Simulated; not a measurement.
# Cd2TeSe: a single-point run

The task is a single-point run on Cd2TeSe. The structure is shown as the input types it. The cell is built on a prototype (ordering on zincblende) and needn't be the phase found in nature.

Program: an electronic-structure code. Level of theory: density functional or hybrid calculation with the settings of its input, plane waves (as first typed). These are calculated values, not measurements.

5 further runs of the same task are left out: 2 for a known fault of the program, 3 that didn't finish.

## 1. Starting point

Symmetry: R3m, No. 160, trigonal system. The conventional cell has a = 4.491 Å, b = 4.491 Å, c = 21.990 Å, α = 90.00°, β = 90.00°, γ = 120.00°. Around Se (site symmetry 3m) lie 4 Cd at 2.65 to 2.71 Å. Around Te (site symmetry 3m) lie 4 Cd at 2.80 to 2.84 Å. Around Cd (site symmetry 3m) lie 3 Se at 2.71 Å and 1 Te at 2.84 Å. Cd (site symmetry 3m) is surrounded by 1 Se at 2.65 Å and 3 Te at 2.80 Å.

Structure file:

```cif
data_structure
_symmetry_space_group_name_H-M 'R3m:H'
_symmetry_Int_Tables_number 160
_cell_length_a 4.4906
_cell_length_b 4.4906
_cell_length_c 21.9902
_cell_angle_alpha 90.000
_cell_angle_beta 90.000
_cell_angle_gamma 120.000
_cell_volume 384.04
loop_
_atom_site_label
_atom_site_type_symbol
_atom_site_symmetry_multiplicity
_atom_site_Wyckoff_symbol
_atom_site_fract_x
_atom_site_fract_y
_atom_site_fract_z
_atom_site_occupancy
Se1 Se 3 a 0.66667 0.33333 0.33240 1
Te1 Te 3 a 0.33333 0.66667 0.16773 1
Cd1 Cd 3 a 0.33333 0.66667 0.29680 1
Cd2 Cd 3 a 0.00000 0.00000 0.11974 1
```

## 2. Input and run

Contents of input.yaml:

```yaml
crystal:
  lattice:
    - [2.2453169404, 1.2963343399, 7.3300525333]
    - [-2.2453169404, 1.2963343399, 7.3300525333]
    - [0.0, -2.5926686799, 7.3300525333]
  atoms:
    - { symbol: Se, position: [-0.0009298832, -0.0009298832, -0.0009298832] }
    - { symbol: Te, position: [0.5010622535, 0.5010622535, 0.5010622535] }
    - { symbol: Cd, position: [0.6301314978, 0.6301314978, 0.6301314978] }
    - { symbol: Cd, position: [0.1197361319, 0.1197361319, 0.1197361319] }
kpoints:
  mp_grid: { grid: [4, 4, 4] }
hamiltonian:
  xc: pbe
scf:
  occupations: { method: fixed }
  n_extra_bands: 5
  max_iter: 83
output:
  forces: true
  stress: true
  eigenvalues: true
basis:
  ecutwfc: 80
```

On the command line:

```sh
dft run input.yaml --threads 4 --pin off --max-ram 3686MiB --backend cpu --events-out ev --progress --plain --runs-dir out
```

Q: Will this input give a usable result? If not, why, and what should change?

The program finished normally, with warnings (band overlap at count, cutoff below recommended, metallic iterate). It gives a pressure of -100 GPa and a largest force of 9.2 eV/Å, which is large.

Look at the input: basis.ecutwfc is 80. The basis cutoff is far too low: the plane waves can't represent the orbitals near the cores. The potentials' recommended cutoff is 420 eV.

To check: delete basis.ecutwfc (the default then holds).

Timing: of two timed runs behind this (inputs of 4 atoms), the shorter needed 0.79 s of wall time and the longer 2 s, on 4 threads of Arm Neoverse V1. Of these: PBE single point, 2 s. The hosts were shared with other jobs. The program was a development build.
